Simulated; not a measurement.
Theory: DFT PBE, scalar-relativistic, plane waves, PAW. Settings: cutoff 420 eV, Γ-centred meshes spaced at most about 0.3 Å⁻¹, and about 0.25 Å⁻¹ or finer for metals (2π included), Gaussian smearing. No spin polarisation in the final relaxations.

Each of these unrelaxed guesses is relaxed in cell and atoms within its symmetry. A guess keeps its type if space group and coordination stay and the shape of the cell changes little (axis ratios within about 15 %, angles within 6°); the volume may change.

1. B4Pd

```
CELL_PARAMETERS angstrom
-1.84145 1.84145 3.66483
1.84145 -1.84145 3.66483
1.84145 1.84145 -3.66483
ATOMIC_POSITIONS crystal
B 0.50000 0.00000 0.50000
B 0.00000 0.50000 0.50000
B 0.22770 0.22770 0.00000
B 0.77230 0.77230 0.00000
Pd 0.00000 0.00000 0.00000
```

2. Al2ClF

```
CELL_PARAMETERS angstrom
3.64714 0.00000 0.00000
0.00000 3.64714 0.00000
0.00000 0.00000 5.14597
ATOMIC_POSITIONS crystal
Al 0.00000 0.00000 0.50000
Al 0.50000 0.50000 0.00000
Cl 0.00000 0.00000 0.00000
F 0.50000 0.50000 0.50000
```

3. Cd3TeSe2

```
CELL_PARAMETERS angstrom
4.25202 0.00000 0.00000
-2.12601 3.68235 0.00000
0.00000 0.00000 10.41527
ATOMIC_POSITIONS crystal
Cd 0.00000 0.00000 0.00000
Cd 0.66667 0.33333 0.33333
Cd 0.33333 0.66667 0.66667
Te 0.00000 0.00000 0.75000
Se 0.66667 0.33333 0.08333
Se 0.33333 0.66667 0.41667
```

Question: Which keep their type?

Answer: Guesses 2 and 3 keep their type.

```json
{"guess": "1", "kept": "no", "start group": "I4/mmm", "end group": "I4/mmm", "V start (Å³/atom)": "9.9", "V end": "10.4", "b/a and c/a, end over start": "1.00, 0.68", "nearest neighbours start": "B 1/2, Pd 6", "nearest neighbours end": "B 1/6, Pd 6"}
{"guess": "2", "kept": "yes", "start group": "P4/mmm", "end group": "P4/mmm", "V start (Å³/atom)": "17.1", "V end": "23.6", "b/a and c/a, end over start": "1.00, 1.03", "nearest neighbours start": "Al 6, Cl 6, F 6", "nearest neighbours end": "Al 6, Cl 6, F 6"}
{"guess": "3", "kept": "yes", "start group": "P3m1", "end group": "P3m1", "V start (Å³/atom)": "27.2", "V end": "31.8", "b/a and c/a, end over start": "1.00, 1.00", "nearest neighbours start": "Cd 4, Se 4, Te 4", "nearest neighbours end": "Cd 4, Se 4, Te 4"}
```

Neighbours count within 15 % of an atom's shortest distance; end groups are read at 0.02 Å (0.05 Å in metals).

Spin–orbit coupling, which can matter for Te, is left out. Cells relaxed within their symmetry can be saddle points.

In counts of neighbours, a slash parts the counts of unlike sites.

Time and hardware: 3 of the runs behind this (PBE cell relaxation; inputs of 4 to 6 atoms) needed 13 s to 4.5 min of wall time each, on one thread of various AMD EPYC and Intel Xeon processors. Launch command: `dft run input.yaml --threads 1 --pin off --max-ram 2560MiB --backend cpu --events-out ev --progress --plain --runs-dir out`. The hosts were shared, so the times are rough. The program was a development build.
